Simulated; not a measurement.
# LaTiO3 (Pm-3m): reference runs

How does LaTiO3 come out in PBE? The cell is run as given and disturbed.

Program: an electronic-structure code. These are calculated values, not measurements. Logs are shortened: lines on timing, memory, paths and dates and some standing lists are left out, and cuts for length are marked.

**1. The structure**

Symmetry: Pm-3m, No. 221, cubic system. The conventional cell has a = 3.920 Å, b = 3.920 Å, c = 3.920 Å, α = 90.00°, β = 90.00°, γ = 90.00°. La (site symmetry m-3m) has 12 O at 2.77 Å as nearest neighbours. Around Ti (site symmetry m-3m) lie 6 O at 1.96 Å. O (site symmetry 4/mmm) has 2 Ti at 1.96 Å as nearest neighbours.

Measurements of this composition are mostly on another form, of space group No. 62.

**2. Single point, PBE**

input.yaml

```yaml
crystal:
  lattice:
    - [3.9200046, 0.0, 0.0]
    - [0.0, 3.9200046, 0.0]
    - [0.0, 0.0, 3.9200046]
  atoms:
    - { symbol: La, position: [0.0, 0.0, 0.0] }
    - { symbol: Ti, position: [0.5, 0.5, 0.5] }
    - { symbol: O, position: [0.0, 0.5, 0.5] }
    - { symbol: O, position: [0.5, 0.5, 0.0] }
    - { symbol: O, position: [0.5, 0.0, 0.5] }
hamiltonian:
  xc: pbe
  pseudopotentials: { kind: paw }
kpoints:
  mp_grid: { grid: [7, 7, 7] }
scf:
  occupations: { method: fermi_dirac, width: 0.05 }
output:
  forces: true
  stress: true
  eigenvalues: true
```

Potentials or basis: built-in PAW.

Started as:

```console
dft run input.yaml --threads 2 --pin off --max-ram 5120MiB --backend cpu --events-out ev --progress --plain --runs-dir out
```

Output:

```text
Warning: RAYON_NUM_THREADS=2 ignored (pool sized by the plan → 2); use --threads N
Engine: dft, x86_64-unknown-linux-gnu
Pseudopotentials: kind: paw
Pseudopotential: La, paw, valence charge 11, recommended cutoff 420 eV (normal), La.paw
Pseudopotential: Ti, paw, valence charge 12, recommended cutoff 420 eV (normal), Ti.paw
Pseudopotential: O, paw, valence charge 6, recommended cutoff 420 eV (normal), O.paw
Functional definition: PBE
  parameter kappa = 0.804
  parameter beta = 0.06672455060314922
  exchange = pbe_x(kappa = kappa, mu = beta*pi^2/3)
  correlation = pbe_c(beta = beta)
Crystal: 5 atoms, lattice volume = 60.237 Å³
Basis set: ecut = 420 eV, 1189 PW (Γ), exchange–correlation on 54×54×54 points (8 copies of the dense FFT grid, shifted against one another)
Bands: 26, of which v1, the nominal top of the filled ones, is band 21 counted from 1 (20 counted from 0)
Symmetry: 48 space group operations
Space group: Pm-3m (ITA 221), of the structure as read, at distance tolerance 3.9e-5 Å
k-points: 20 of 343
Non-local potential: La, projectors of the file, l = 0: 3, l = 1: 2, l = 2: 2, l = 3: 3
Non-local potential: Ti, projectors of the file, l = 0: 3, l = 1: 2, l = 2: 3, l = 3: 1
Non-local potential: O, projectors of the file, l = 0: 2, l = 1: 2, l = 2: 1
PAW form: soft (Blöchl's): semilocal exchange-correlation on the pseudo side does not see the compensation charge
PAW one-centre angular grid: La, 590 points (default); XC on 64 Gauss nodes
PAW one-centre angular grid: Ti, 590 points (default); XC on 64 Gauss nodes
PAW one-centre angular grid: O, 110 points (default); XC on 64 Gauss nodes
Initial density: superposition of atomic densities (neutral atoms: chi_scale 0, normalization atom), corrected by the library's trained network
Initial wavefunctions: pseudopotential atomic-orbital guess
Functional: x = pbe(κ = 0.804, μ = 0.2195149727645171), c = pbe(β = 0.06672455060314922)
SCF iter   1: F=—  HF=-10460.510332 eV  |F-HF|=—  |Δ(HF+E_count)|=         —  Δρ=5.20e-3  dr2=2.39e-2  ethr=1.77e-3  ⟨swp⟩=4.1  Hψ=2113  notcnv=0
preconditioner: auto → Kerker (q_TF=auto, 2.559 Å⁻¹)  [metal: Δε(μ)=0.073 eV  Ē_g=11.590 eV  σ=0.050 eV  W_gap=0.33  n_scr=18 (ndim 8)  ℏωp=26.6 eV  f_vac=0.000  D(μ)=1.37/eV (n_scr^D=6)]
SCF iter   2: F=—  HF=-10460.506740 eV  |F-HF|=—  |Δ(HF+E_count)|=   3.59e-3  Δρ=1.80e-3  dr2=1.15e-3  ethr=5.83e-5  ⟨swp⟩=2.6  Hψ=1019  notcnv=0
SCF iter   3: F=—  HF=-10460.506565 eV  |F-HF|=—  |Δ(HF+E_count)|=   1.76e-4  Δρ=7.62e-4  dr2=2.73e-4  ethr=2.81e-6  ⟨swp⟩=2.0  Hψ=966  notcnv=0
SCF iter   4: F=—  HF=-10460.506563 eV  |F-HF|=—  |Δ(HF+E_count)|=   1.86e-6  Δρ=2.37e-4  dr2=3.30e-5  ethr=6.67e-7  ⟨swp⟩=2.8  Hψ=947  notcnv=0
SCF iter   5: F=—  HF=-10460.505682 eV  |F-HF|=—  |Δ(HF+E_count)|=   8.81e-4  Δρ=9.13e-5  dr2=4.25e-6  ethr=8.06e-8  ⟨swp⟩=2.0  Hψ=939  notcnv=0
SCF iter   6: F=—  HF=-10460.505681 eV  |F-HF|=—  |Δ(HF+E_count)|=   3.54e-7  Δρ=2.96e-5  dr2=1.04e-6  ethr=1.04e-8  ⟨swp⟩=2.1  Hψ=767  notcnv=0
SCF iter   7: F=-10460.505681 eV  HF=-10460.505681 eV  |F-HF|=1.75e-8  |Δ(HF+E_count)|=   7.85e-9  Δρ=8.36e-6  dr2=4.27e-8  ethr=2.44e-10  ⟨swp⟩=4.0  Hψ=2368  notcnv=0
SCF 1 converged in 7 iterations: F = -10460.505681 eV  dr2 = 4.27e-8
SCF converged after 7 iterations
Free energy (F): -10460.505681 eV
Harris-Foulkes:  -10460.505681 eV  (|F-HF|=1.75e-8)
Internal energy: -10460.493741 eV  (E = F + TS)
E sigma→0 (E₀):  -10460.499711 eV
Entropy (-TS):   -0.011941 eV (-2.388 meV/atom)
Fermi energy:    15.442587 eV
--- Per-component energies (eV) ---
  E_band       = -89.661595
  E_kinetic    = 995.269553
  E_local      = -2044.656647  (includes V_loc(G=0)·N_el)
  E_nonlocal   = 247.996592
  E_hartree    = 805.457498
  E_xc         = -461.342794
  E_vxc        = -556.437396  (∫ρ·V_xc dr)
  E_paw        = -6939.687852  (= ΣΔE_a)
  E_vpaw       = -342.758865  (= ΣTr[D̂ρ^β])
  E_aug_tail   = 0.007399  (compensation charges beyond the density's cutoff)
  E_ewald      = -3063.537491
  E_smearing   = -0.011941  (= −TS)
  E_closure    = -0.000000  (closes the sum)
  Σ components = -10460.505681   (vs F -10460.505681, Δ=0.00e0)
--- Forces (eV/Å), atoms counted from 1 ---
  atom   1  La    -0.00000000     0.00000000    -0.00000000
  atom   2  Ti     0.00000000     0.00000000     0.00000000
  atom   3  O      0.00000000     0.00000000     0.00000000
  atom   4  O      0.00000000    -0.00000000     0.00000000
  atom   5  O      0.00000000    -0.00000000     0.00000000
  max |Σ_I F_I| component: 6.93e-29 eV/Å
--- Stress (GPa, compression-positive) ---
        4.964739       0.000000       0.000000
        0.000000       4.964739       0.000000
        0.000000       0.000000       4.964739
  P = ⅓ Tr σ = 4.9647 GPa (49.647 kbar)
--- Band table (eV; the first three rows and the last of 20) ---
  k-point 0: bands = ["-42.6736", "-19.0360", "-19.0360", "-19.0360", "-18.5706", "-5.3604", "-4.4794", "-4.4794", "-2.1600", "-2.1600", "-2.1600", "9.3207", "9.3207", "9.3207", "10.3816", "10.3816", "10.3816", "11.6889", "11.6889", "11.6889", "14.6623", "14.6623", "14.6623", "15.2650", "15.2650", "16.4723"]
  k-point 1: bands = ["-42.6733", "-19.0650", "-19.0353", "-19.0353", "-18.5468", "-5.4202", "-4.4855", "-4.4708", "-2.1432", "-2.1432", "-1.9781", "9.0921", "9.2581", "9.2581", "10.1480", "10.1801", "10.1801", "11.1324", "11.5764", "11.5764", "14.7005", "15.0759", "15.0759", "15.5351", "15.6183", "16.5156"]
  k-point 2: bands = ["-42.6726", "-19.1239", "-19.0336", "-19.0336", "-18.4991", "-5.6371", "-4.4512", "-4.3407", "-2.1049", "-2.1049", "-1.6339", "8.5783", "9.0666", "9.0666", "9.7058", "9.8577", "9.8577", "10.1519", "11.3768", "11.3768", "14.7874", "15.8753", "15.8753", "15.9972", "16.2144", "16.6439"]
  k-point 19: bands = ["-42.6693", "-19.1142", "-19.1135", "-19.1135", "-18.4257", "-4.3603", "-4.1964", "-4.1964", "-2.5720", "-2.5720", "-2.4130", "7.6048", "8.4196", "8.4196", "8.5940", "8.7577", "8.7577", "11.4751", "11.4751", "11.5693", "16.2606", "16.2606", "16.3018", "16.5423", "16.6733", "16.6733"]
```

It took 0.82 s on 2 threads of Intel Xeon 6975P-C (Granite Rapids), shared host; peak memory 0.4 GiB.

Results:

```yaml
Free_energy: -10460.5057 eV
Pressure: 5.0 GPa
Band_gap_on_the_k_mesh: none (metal or under the smearing width)
```

Caveat: the pressure holds a Pulay correction of +0.6 GPa for the finite cutoff; an odd number of electrons without spin polarisation forces a metal; a magnetic or distorted state may lie lower; semilocal functionals often make such compounds metallic where correlation or magnetic order opens a gap, which also shifts bond lengths.

**3. Single point, PBE (atoms moved at random, drawn with an rms of 0.05 Å)**

input.yaml

```yaml
crystal:
  lattice:
    - [3.9200046, 0.0, 0.0]
    - [0.0, 3.9200046, 0.0]
    - [0.0, 0.0, 3.9200046]
  atoms:
    - { symbol: La, position: [0.016468, -0.015351, -0.012431] }
    - { symbol: Ti, position: [0.489775, 0.492882, 0.503912] }
    - { symbol: O, position: [0.001617, 0.495502, 0.499038] }
    - { symbol: O, position: [0.518937, 0.498882, 0.002822] }
    - { symbol: O, position: [0.501782, 0.003766, 0.480823] }
hamiltonian:
  xc: pbe
  pseudopotentials: { kind: paw }
kpoints:
  mp_grid: { grid: [7, 7, 7] }
scf:
  occupations: { method: fermi_dirac, width: 0.05 }
output:
  forces: true
  stress: true
  eigenvalues: true
  write_density: true
  write_potential: true
  elf: true
  volumetric_format: npy
```

Potentials or basis: built-in PAW.

Started as:

```console
dft run input.yaml --threads 2 --pin off --max-ram 5120MiB --backend cpu --events-out ev --progress --plain --runs-dir out
```

It took 9.9 s on 2 threads of Intel Xeon 6975P-C (Granite Rapids), shared host; peak memory 0.59 GiB.

The run converged. Its results:

```
Free energy            : -10460.4083 eV
Pressure               : 5.4 GPa
Largest force          : 1.453 eV/Å
Band gap on the k mesh : none (metal or under the smearing width)
```

Forces in eV/Å, atoms in the order of the input:
```
La  -0.278  0.062  0.200
Ti   1.262  0.520 -0.497
O   -0.301  0.106  0.178
O   -0.470  0.065 -0.339
O   -0.214 -0.753  0.459
```

Stress tensor (GPa, compression positive):
```
 5.47 -0.05 -0.06
-0.05  5.70  0.20
-0.06  0.20  5.10
```

Levels at points of the mesh, in eV from the Fermi level:
```csv
k point,band 18,band 19,band 20,band 21,band 22,band 23
"(0.00, 0.00, 0.00)",-3.85,-3.80,-3.80,-0.75,-0.74,-0.66
```

Caveat: the pressure holds a Pulay correction of +0.6 GPa for the finite cutoff; an odd number of electrons without spin polarisation forces a metal; a magnetic or distorted state may lie lower; semilocal functionals often make such compounds metallic where correlation or magnetic order opens a gap, which also shifts bond lengths. Spin-orbit coupling is left out, which matters for the levels of La.
